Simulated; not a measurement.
Wanted: the native input for a run.

```
Task                                : band structure
Functional                          : PBE
Potentials or basis                 : built-in PAW
Cutoff                              : 420 eV (not typed: the program's choice for these potentials)
k mesh                              : 10 × 10 × 10
Occupations                         : fermi-dirac, width 0.05 eV
Spin                                : collinear spin, ferromagnetic start
Starting moments                    : [3.0, 0.0] μB
Hubbard terms                       : Cr d U = 2 eV
Path                                : [["G", "X", "M", "G", "R", "X"], ["M", "R"]]
Points for each segment of the path : 14
Hubbard projectors                  : ortho-atomic (the default)
Double counting                     : fll (the default)
```

Crystal: CrN.

```
Cr N
1.0
     2.60648    0.00000    0.00000
     0.00000    2.60648    0.00000
     0.00000    0.00000    2.60648
Cr N
1 1
Direct
  0.00000 0.00000 0.00000
  0.50000 0.50000 0.50000
```

The cell comes from a database or a generator and needn't be the stable form of this composition.

These files were run (other wordings do the same):

input.yaml

```yaml
crystal:
  lattice:
    - [2.60647773, 0.0, 0.0]
    - [0.0, 2.60647773, 0.0]
    - [0.0, 0.0, 2.60647773]
  atoms:
    - { symbol: Cr, position: [0.0, 0.0, 0.0], spin: 3.0 }
    - { symbol: "N", position: [0.5, 0.5, 0.5] }
hamiltonian:
  xc: pbe
  pseudopotentials: { kind: paw }
  hubbard: { sites: [{ species: Cr, l: d, u_eff: 2.0 }] }
magnetization:
  spin_polarized: true
kpoints:
  mp_grid: { grid: [10, 10, 10] }
  band_path:
    path:
      - [[0.0, 0.0, 0.0], [0.0, 0.5, 0.0], [0.5, 0.5, 0.0], [0.0, 0.0, 0.0], [0.5, 0.5, 0.5], [0.0, 0.5, 0.0]]
      - [[0.5, 0.5, 0.0], [0.5, 0.5, 0.5]]
    npoints: 14
scf:
  occupations: { method: fermi_dirac, width: 0.05 }
  n_extra_bands: 6
output:
  forces: true
  stress: true
  eigenvalues: true
  fatbands: false
```

Potentials or basis: built-in PAW.

Run with:

```bash
$ dft run input.yaml --threads 2 --pin off --max-ram 5632MiB --backend cpu --events-out ev --progress --plain --runs-dir out
```

It gave:

| Quantity | Value |
| --- | --- |
| Pressure | 15.8 GPa |
| Band gap on the k mesh | none (metal or under the smearing width) |
| Net moment | 2.98 μB per cell |
| Absolute moment | 3.92 μB per cell |
| Site moments | Cr +2.99; N -0.46 μB |

Caveat: the magnetic or orbital state may not be the lowest; the pressure holds a Pulay correction of +0.5 GPa for the finite cutoff; a cell with one magnetic atom can't hold antiferromagnetic order, which such compounds often take.

Wall time 11 s on 2 threads of Arm Neoverse N1, on a shared host, peak memory 0.36 GiB.
